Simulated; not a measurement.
The system is CrF2.

```
CELL_PARAMETERS angstrom
2.67945 1.64417 3.78231
2.67945 -1.64417 3.78231
5.36418 0.00000 0.00000
ATOMIC_POSITIONS crystal
Cr 0.00000 0.00000 0.00000
Cr 0.50000 0.50000 0.50000
F 0.14445 0.14445 0.54345
F 0.64445 0.64445 0.04345
F 0.35555 0.35555 0.95655
F 0.85555 0.85555 0.45655
```

The cell comes from a database or a generator and needn't be the stable form of this composition.

The cell isn't the ideal one: another cell of the same crystal, with 6 atoms.

Program: an electronic-structure code. Alike in all runs: task single point; potentials or basis built-in PAW; cell another cell of the same crystal, with 6 atoms; k mesh 6 × 6 × 4; cutoff (eV) 420; smearing gaussian 0.05 eV.

Q: Order these runs on this cell by their band gap on the k mesh, lowest first.
A. level PBEsol+U; spin collinear, ferrimagnetic start; U Cr d U = 7 eV
B. level PBE+U; spin collinear, antiferromagnetic start; U Cr d U = 2 eV
C. level PBEsol+U; spin collinear, antiferromagnetic start; U Cr d U = 2 eV

A: C (0.90 eV), B (1.07 eV), A (3.30 eV).

Caveats: the magnetic or orbital state may not be the lowest; forces of over 1 eV/Å show positions far from the minimum, so gaps and moduli don't describe the material at rest.

A k mesh can miss the band edges.

Not every run made on this cell is shown here.

Wall times with 6 atoms in the input: PBE+U single point, 7.1 s; PBEsol+U single point (2 runs), 6.2 to 59 s each. They ran on 2 threads of Arm Neoverse V2. Launch command: `dft run input.yaml --threads 2 --pin off --max-ram 5632MiB --backend cpu --events-out ev --progress --plain --runs-dir out`. This isn't a like-for-like benchmark. The hosts were shared, so the times are rough. The program was a development build.
